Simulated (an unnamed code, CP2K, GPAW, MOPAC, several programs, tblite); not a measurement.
# In2PN (ordering on zincblende) from semi-empirical methods to plane-wave DFT

In2PN, ordered on the zincblende lattice (R3m) with 4 atoms a cell, relaxed with r2SCAN in the unnamed code, was computed with several methods. Space group R3m (No. 160), trigonal; conventional cell a = 3.838 Å, c = 19.172 Å, 20.39 Å³ an atom. N is surrounded by 4 In at 2.17–2.29 Å; P is surrounded by 4 In at 2.46–2.55 Å; In is surrounded by 3 N at 2.29 Å and 1 P at 2.55 Å; In is surrounded by 1 N at 2.17 Å and 3 P at 2.46 Å. Values at 0 K without nuclear motion; spin polarisation is off, and the phase may be a hypothetical one.

```
CELL_PARAMETERS angstrom
1.91922 1.10806 6.39064
-1.91922 1.10806 6.39064
0.00000 -2.21613 6.39064
ATOMIC_POSITIONS crystal
N 0.99967 0.99967 0.99967
P 0.50236 0.50236 0.50236
In 0.63523 0.63523 0.63523
In 0.11273 0.11273 0.11273
```

Gaps and times are for a single point on this cell; volume and bulk modulus come from each method's own relaxation or energy curve at fixed shape, which is too stiff where a cell has free coordinates or axes. Times are rough, from shared hosts (Arm Neoverse V1), and each method has its own mesh and cell size. A double dagger marks a value from a curve with shape and coordinates held. PM6 (MOPAC), PM7 (MOPAC), GFN2-xTB (tblite) treat a cluster of cells at its zone centre, which samples few k points: where these miss a band edge, the gap comes out too large for that reason alone. Gaps from k meshes are read at a limited set of points (mesh, symmetry points, PBE's band edges), so each method's own least gap may be somewhat smaller. xTB and the PM methods were fitted mostly to molecules, and can miss a solid's gap by electronvolts. Minimal bases can be far off for gaps. d marks a direct gap, i an indirect one (no mark: not told apart), a dash a value that wasn't computed or didn't pass its checks.

| method | kind | gap (eV) | own volume (Å³/atom) | bulk modulus (GPa) | atoms computed | processor time |
| --- | --- | --- | --- | --- | --- | --- |
| light PBE (260 eV and a coarse mesh) | light plane-wave | overlap 0.21 | – | – | 4 | 2.6 s |
| PM7 (MOPAC) | semi-empirical | 6.24 | – | – | 108 | – |
| PM6 (MOPAC) | semi-empirical | 6.69 | – | – | 108 | – |
| PBE | semilocal | overlap 0.24 | 20.99 | 80‡ | 4 | 16 s |
| GFN2-xTB (tblite) | tight binding | 0 | 20.73‡ | 60‡ | 108 | – |
| PBE/single zeta (GPAW) | small basis | overlap 0.11 | – | – | 4 | – |
| r2SCAN | semilocal | overlap 0.16 | 20.39 | 93‡ | 4 | 35 s |
| PBE/SZV (CP2K) | small basis | overlap 0.04 | 22.09‡ | 76‡ | 4 | – |
| PBE/DZVP (CP2K) | small basis | overlap 0.26 | 21.22‡ | 80‡ | 4 | – |

Volumes against r2SCAN's: PBE +2.9 %.

Runs without a result: GFN1-xTB (tblite) (single point).

With PBE and r2SCAN the bands overlap or touch, or nearly. Semilocal functionals can close a real gap, so this doesn't show a metal; small gaps of other methods may in turn close between the points read or with spin-orbit coupling, and the solid may be a semimetal.

Spin-orbit coupling is left out, which matters wherever the heavy atoms make up the band edges.
